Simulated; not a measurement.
The elements of this relaxed trial crystal are hidden behind letters.

```
lattice vectors (Å)
   2.9737    0.0000    0.0000
   0.0000    2.9737    0.0000
   0.0000    0.0000    8.4631
fractional positions
X 0.0000 0.0000 0.7427
X 0.0000 0.0000 0.2573
X 0.5000 0.5000 0.5000
Z 0.5000 0.5000 0.0000
Q 0.0000 0.0000 0.0000
Q 0.5000 0.5000 0.2404
Q 0.0000 0.0000 0.5000
Q 0.5000 0.5000 0.7596
```

Level of theory: DFT PBE, scalar-relativistic, plane waves, PAW. The final run on the 8-atom cell used 420 eV, a Γ-centred 12×12×6 mesh, 0.10 eV smearing and no spin polarisation.

```
Space group                                : P4/mmm (No. 123)
Conventional cell                          : a = 2.974 Å, c = 8.463 Å
Volume per atom                            : 9.35 Å³
Density                                    : 5.03 g/cm³
Formation energy                           : −1.54 eV/atom
Gap on the 12×12×6 mesh of the 8-atom cell : 0 eV (a metal)
```

Energies are uncorrected and count from the elements' standard states at the same level.

Q: X is a d-block element of period 4, Z is a p-block element of period 3 and Q is a p-block element of period 2. Which elements are they?

A: X = Ti, Z = Al, Q = N, so the formula is Ti3AlN4. Density times volume gives a mean mass of 5.03 × 9.35/1.6605 = 28.3 u per atom, and this set has 28.3 u. Ti on a site of symmetry 4mm has 6 N at 2.05–2.18 Å, 8 Ti at 2.94–2.97 Å and 4 Al at 3.03 Å; Al has 6 N at 2.03–2.10 Å, 4 Al at 2.97 Å and 8 Ti at 3.03 Å; N on a site of symmetry 4/mmm has 4 Al at 2.10 Å and 2 Ti at 2.18 Å; 3 more sites not described. Other sets within the hints have nearly the same mass, so mass alone doesn't settle it; this one was computed.

A structure relaxed within its symmetry needn't be a true minimum.

Wall time of the runs with 8 atoms in the input, where recorded: PBE single point, 12 s; PBE cell relaxation (2 runs), 34 to 54 s each. They ran on one thread of Intel Xeon 6975P-C (Granite Rapids). Launch command: `dft run input.yaml --threads 1 --pin off --max-ram 2560MiB --backend cpu --events-out ev --progress --plain --runs-dir out`. This isn't a like-for-like benchmark. The hosts were shared with other jobs. The program was a development build.
